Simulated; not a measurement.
Theory: DFT PBE, scalar-relativistic, plane waves, PAW. Cutoff 420 eV, Γ-centred meshes of about 0.25 Å⁻¹ or finer for metals and 0.3 Å⁻¹ for insulators (2π included), Gaussian smearing. No spin polarisation.

All energies are static (0 K, no zero-point motion).

Compare these two cells of Li4GeN2, each relaxed at this level.

A.

```
CELL_PARAMETERS angstrom
-2.68767 4.06406 2.38330
2.68767 -4.06406 2.38330
2.68767 4.06406 -2.38330
ATOMIC_POSITIONS crystal
Li 0.61073 0.19591 0.94981
Li 0.24609 0.66092 0.05019
Li 0.61073 0.66092 0.41482
Li 0.24609 0.19591 0.58518
Ge 0.90351 0.90351 0.00000
N 0.91333 0.10642 0.80691
N 0.29951 0.10642 0.19309
```

B.

```
CELL_PARAMETERS angstrom
1.78335 1.02962 6.52399
-1.78335 1.02962 6.52399
0.00000 -2.05924 6.52399
ATOMIC_POSITIONS crystal
Li 0.20130 0.20130 0.20130
Li 0.79870 0.79870 0.79870
Li 0.41158 0.41158 0.41158
Li 0.58842 0.58842 0.58842
Ge 0.00000 0.00000 0.00000
N 0.90272 0.90272 0.90272
N 0.09728 0.09728 0.09728
```

Question: Which is lower in energy, and by how much?

Answer: A is lower, by 36 meV/atom. A has space group Imm2 (No. 44), 14.9 Å³/atom and a gap of 1.06 eV on its mesh; B has space group R-3m (No. 166), 10.3 Å³/atom and no gap. Counting Ge or Li atoms around N (for each partner element, those within 1.25 times its shortest distance or 1.15 times the sum of covalent radii, where it is the nearest in units of that sum or under 1.3), A has N 5 and B has N 8. The lower one is the more open, so pressure narrows the difference. Both come from trial cells of a structure search, whose lowest cell (Cm, 11.9 Å³/atom) lies 47 meV/atom below the lower of the two.

Kohn–Sham gaps at this level usually fall short of measured ones. With atoms moved at random, A came back. B had no clear such test and can be a saddle point. Some candidate types were left out of the draw beforehand, so a known form may be missing.

Run times: 3 of the runs behind this (PBE cell relaxation; inputs of 7 atoms) took 46 to 68 s of wall time each, on one thread of Intel Xeon 6975P-C (Granite Rapids). Launch command: `dft run input.yaml --threads 1 --pin off --max-ram 2560MiB --backend cpu --events-out ev --progress --plain --runs-dir out`. The hosts were shared with other jobs. The program was a development build.
